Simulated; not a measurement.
O started on a P site in zincblende AlP, 64 atoms, charge −1

All numbers come from an electronic-structure code (PAW, plane waves, no spin–orbit coupling) at the single k point (¼, ¼, ¼) without its symmetry partners. The atoms were relaxed with PBEsol in a fixed cell; other functionals are single points on those atoms unless said otherwise. The valence top and gap of the host come from its small cell on a dense mesh, with the band extrema sought between the mesh points, lined up by the mean potential, PBEsol gap 1.45 eV, HSE06 gap 2.28 eV. The charge correction uses an assumed dielectric constant of 9.8.

Cell: a = 10.940 Å, b = 10.940 Å, c = 10.940 Å, α = 90.00°, β = 90.00°, γ = 90.00°.

Nearest atoms after relaxation, from the placed atom (for vacancies from the middle of the vacant sites): Al at 2.02 Å, Al at 2.08 Å, Al at 2.08 Å, Al at 2.08 Å.

Chemical potentials μ are those of reference phases of the elements at zero temperature by the same functional (the usual solids, diamond for C, grey Sn, and the molecules H2, N2, O2, F2, Cl2, Br2 and S8).

```
functional  E(defect) − E(host) − Σ nμ + q·E_VBM (eV)  monopole (eV)  alignment (eV)  formation energy at E_F = VBM (eV)  moment (μB)              wall time, shared host
    PBEsol                                       0.18           0.19           -0.09                                0.28  0 (no spin)  3.9 s on NVIDIA GB200 (relaxation)
     HSE06                                       1.57           0.19           -0.08                                1.68  0 (no spin)                11 s on NVIDIA GB200
```

Q: How does the monopole term follow by hand for this cubic cell?

A: q²·α·e²/(4πε₀)/(2εL) with the Madelung constant α = 2.837 and e²/4πε₀ = 14.40 eV·Å: 1 × 2.837 × 14.40 / (2 × 9.8 × 10.940) = 0.19 eV.

HSE06 one-electron levels near the gap (the ten most localised at most), from the host's valence top, not corrected for the charge's images:

| level (eV) | spin | filling | atoms sharing it | element of the atom with most weight |
| --- | --- | --- | --- | --- |
| 1.81 | both | 2.00 | 20.3 | spread |

The charge may sit partly in a band of the host, at the cell's one k point and not at the band edge; then the formation energy is too high and the charge correction doesn't apply as it stands.

All elements are taken at their own reference at once; growth conditions shift these energies, within the limits that competing phases set.

One k point and a cell of this size can leave errors of several tenths of an eV in such numbers.
